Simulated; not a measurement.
A relaxed cell of GaH$_{4}$S$_{8}$ against its rivals

Atoms and cell were relaxed at zero pressure (-0.6 % in volume from the start). The relaxed cell:

```
H S Ga
1.0
     0.00000    4.59167    4.59167
     4.59167    0.00000    4.59167
     4.59167    4.59167    0.00000
H S Ga
4 8 1
Direct
  0.42996 0.42996 0.42996
  0.71013 0.42996 0.42996
  0.42996 0.42996 0.71013
  0.42996 0.71013 0.42996
  0.61718 0.61718 0.61718
  0.14845 0.61718 0.61718
  0.61718 0.61718 0.14845
  0.61718 0.14845 0.61718
  0.13943 0.13943 0.13943
  0.58171 0.13943 0.13943
  0.13943 0.13943 0.58171
  0.13943 0.58171 0.13943
  0.00000 0.00000 0.00000
```

Space group F-43m (No. 216); conventional cell a = 9.183 Å, b = 9.183 Å, c = 9.183 Å, α = 90.00°, β = 90.00°, γ = 90.00°.

All energies were calculated with an electronic-structure code (r2SCAN; 500 eV; 7×7×7 Γ-centred mesh; gaussian occupations of width 0.144 eV). Spin: none; no U, no spin-orbit coupling.

Problem. Where does it lie against the elements?

Solution. 0.877 eV an atom at 0 K against the elements' lowest computed crystals and the free molecules of gases, with no empirical correction.

Problem. Is it stable against splitting into other phases?

Solution. Among the phases that we computed and relaxed alike, the lowest mixture with other formulas is 35 % S + 19 % Ga2S3 + 46 % H2S (shares of atoms). The cell lies 1112 meV an atom above it, so it would gain by splitting into them.

The start was: a known structure type with other elements put in, at an estimated volume. An invented cell need not be a known compound.

Caveats: an odd electron count without spin, so a state with a moment may lie lower; differences under 20 meV an atom lie within the error of meshes and cutoff; the relaxation keeps the start's symmetry, so a distorted cell may lie lower; a metal without spin among anions, where moments or a distortion may lower the energy; zero-point energy is left out, some tens of meV an atom in hydrides, and rivals outside our set may lie lower; no dispersion correction, which matters between weakly bound layers.

Run time: the run behind this (13 atoms in its input) took 2.7 min of wall time on 2 threads of Intel Xeon Platinum 8488C (Sapphire Rapids), with a peak memory of 1.1 GiB. Launch command: `dft run input.yaml --threads 2 --pin off --max-ram 3584MiB --backend cpu --events-out ev --progress --plain --runs-dir out`. The host was shared, and the program was a development build.
